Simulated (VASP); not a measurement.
Write the native input for VASP 6.6.1 that does the following.

| Quantity | Value |
| --- | --- |
| Task | single point |
| Functional | PBE |
| Dispersion | D3(BJ) |
| Potentials or basis | VASP PAW PBE potentials, release 64 (Si, H) |
| Cutoff | 400 eV |
| k mesh | 2 × 2 × 1 |
| Occupations | gaussian, width 0.05 eV |
| Spin | no spin polarisation |
| Further INCAR settings | LREAL = Auto; ALGO = Fast; EDIFF = 1e-07; NBANDS = 148; ISYM = 0 |

The structure of Si49H20 lies in POSCAR:

```
Si49H20                                 
1.0
    7.6805938572      7.6805938572      0.0000000000
   -7.6805938572      7.6805938572      0.0000000000
    0.0000000000      0.0000000000     23.4276500000
  Si              H             
    49    20
Selective dynamics
Direct
     0.6850347753211871    0.3150153620507258    0.4099212245049227   T   T   T
     0.8140879032177110    0.6823086125087277    0.4098382300703891   T   T   T
     0.0494575251793559    0.9506349023477090    0.4285077640363855   T   T   T
     0.3177084997107052    0.1859584836266453    0.4098259411213017   T   T   T
     0.9631238130968058    0.5402075739962406    0.4384004540630693   T   T   T
     0.2057059286441584    0.7942373151416487    0.4273986491909372   T   T   T
     0.4597996088514659    0.0369544983613372    0.4383288289052238   T   T   T
     0.5389886461796347    0.4610317332339369    0.4399435344686304   T   T   T
     0.8742940676429313    0.3902786179083638    0.3774047018451507   T   T   T
     0.8831998782677067    0.8717341930385263    0.3755857088897857   T   T   T
     0.1282945721532796    0.1168451462331367    0.3755792918191057   T   T   T
     0.3878951577929991    0.3768038259019415    0.3780237493416749   T   T   T
     0.1131141077713336    0.6304418437150039    0.3770923177776461   T   T   T
     0.3695882174013053    0.8867855053293532    0.3771076893167191   T   T   T
     0.6097478304385928    0.1257712083642060    0.3773671211172952   T   T   T
     0.6232438279305865    0.6121223210175204    0.3780194747794687   T   T   T
     0.9983259047588422    0.2521937242962217    0.3240126214479823   T   T   T
     0.0023398691174911    0.7497629710350041    0.3120342979164198   T   T   T
     0.2502720302381957    0.9976352078110540    0.3120542980561832   T   T   T
     0.4983655709383502    0.2511443861430550    0.3124586363502078   T   T   T
     0.2487772957848715    0.5012538653114448    0.3252071153485192   T   T   T
     0.4987969907284488    0.7512149379892529    0.3251942676933786   T   T   T
     0.7478451557486639    0.0016983246474418    0.3240102789338180   T   T   T
     0.7489135013979983    0.5016267192348364    0.3124670061406560   T   T   T
     0.8727097548743821    0.1273196906804029    0.2645109319328354   T   T   T
     0.8759723421339466    0.6250436082709732    0.2568148418738093   T   T   T
     0.1236767421996808    0.8763369750730197    0.2556440100232161   T   T   T
     0.3749596711044625    0.1240231953898556    0.2568229284339408   T   T   T
     0.1263147320229854    0.3746381011087764    0.2646403670638181   T   T   T
     0.3730421046711099    0.6269643136816555    0.2651562683753076   T   T   T
     0.6253900744570514    0.8737066722126064    0.2646390366951388   T   T   T
     0.6226138535246601    0.3774239285339028    0.2565868650495125   T   T   T
     0.7503273388271192    0.2496808706979278    0.2025659164868258   T   T   T
     0.7482702343063539    0.7518766274734250    0.2025704303669822   T   T   T
     0.9956412513304532    0.0043678352842831    0.2025008623360582   T   T   T
     0.2481261264791386    0.2517254105190558    0.2025729155474241   T   T   T
     0.0029478006266232    0.4973599072196831    0.2028077289613337   T   T   T
     0.2514418303885252    0.7485577246052693    0.2022933962644554   T   T   T
     0.5026418964912677    0.9970596787290652    0.2028091645486515   T   T   T
     0.4954363101666276    0.5045699992544034    0.2026981231222590   T   T   T
     0.8750000000000000    0.3750000000000000    0.1455075519999980   F   F   F
     0.8750000000000000    0.8750000000000000    0.1455075519999980   F   F   F
     0.1250000000000000    0.1250000000000000    0.1455075519999980   F   F   F
     0.3750000000000000    0.3750000000000000    0.1455075519999980   F   F   F
     0.1250000000000000    0.6250000000000000    0.1455075519999980   F   F   F
     0.3750000000000000    0.8750000000000000    0.1455075519999980   F   F   F
     0.6250000000000000    0.1250000000000000    0.1455075519999980   F   F   F
     0.6250000000000000    0.6250000000000000    0.1455075519999980   F   F   F
     0.2549961241253126    0.7446329117268577    0.5223659146352354   T   T   T
     0.9516281893000027    0.2983718106999973    0.1067115139999970   F   F   F
     0.7983718106999973    0.4516281893000027    0.1067115139999970   F   F   F
     0.9516281893000027    0.7983718106999973    0.1067115139999970   F   F   F
     0.7983718106999973    0.9516281893000027    0.1067115139999970   F   F   F
     0.2016281893000027    0.0483718106999973    0.1067115139999970   F   F   F
     0.0483718106999973    0.2016281893000027    0.1067115139999970   F   F   F
     0.4516281893000027    0.2983718106999973    0.1067115139999970   F   F   F
     0.2983718106999973    0.4516281893000027    0.1067115139999970   F   F   F
     0.2016281893000027    0.5483718106999973    0.1067115139999970   F   F   F
     0.0483718106999973    0.7016281893000027    0.1067115139999970   F   F   F
     0.4516281893000027    0.7983718106999973    0.1067115139999970   F   F   F
     0.2983718106999973    0.9516281893000027    0.1067115139999970   F   F   F
     0.7016281893000027    0.0483718106999973    0.1067115139999970   F   F   F
     0.5483718106999973    0.2016281893000027    0.1067115139999970   F   F   F
     0.7016281893000027    0.5483718106999973    0.1067115139999970   F   F   F
     0.5483718106999973    0.7016281893000027    0.1067115139999970   F   F   F
     0.3854520338611633    0.7799898940680036    0.5344089890010327   T   T   T
     0.1726160207692761    0.8119220591723437    0.5628562295548851   T   T   T
     0.2398751351932268    0.6092900076943980    0.5315903520260601   T   T   T
     0.0124541161723247    0.9876189226059359    0.4878090062739190   T   T   T
```

The cell was built by a generator and needn't be a form met in nature.

These files were run (other wordings do the same):

INCAR

```
PREC = Accurate
ENCUT = 400
EDIFF = 1E-7
ISMEAR = 0
SIGMA = 0.05
LREAL = Auto
LASPH = True
NELM = 60
ALGO = Fast
ISIF = 2
LWAVE = False
LCHARG = False
GGA = PE
IVDW = 12
NBANDS = 148
ISYM = 0
NCORE = 4
```

KPOINTS

```
regular mesh
0
Gamma
  2 2 1
```

Potentials or basis: VASP PAW PBE potentials, release 64 (Si, H).

Command:

```console
$ cat potpaw_PBE.64/Si/POTCAR potpaw_PBE.64/H/POTCAR > POTCAR
$ mpirun -np 8 vasp_std > vasp.out
```

It gave:

The largest force is 0.346 eV/Å. The band gap on the k mesh is 0.48 eV, indirect (least direct gap 0.50 eV). The dispersion energy per atom is -0.186 eV.

It took 8.2 min on 8 MPI ranks on Intel(R) Xeon(R) 6975P-C (Granite Rapids), with other jobs on the host, peak memory 0.39 GiB a rank.
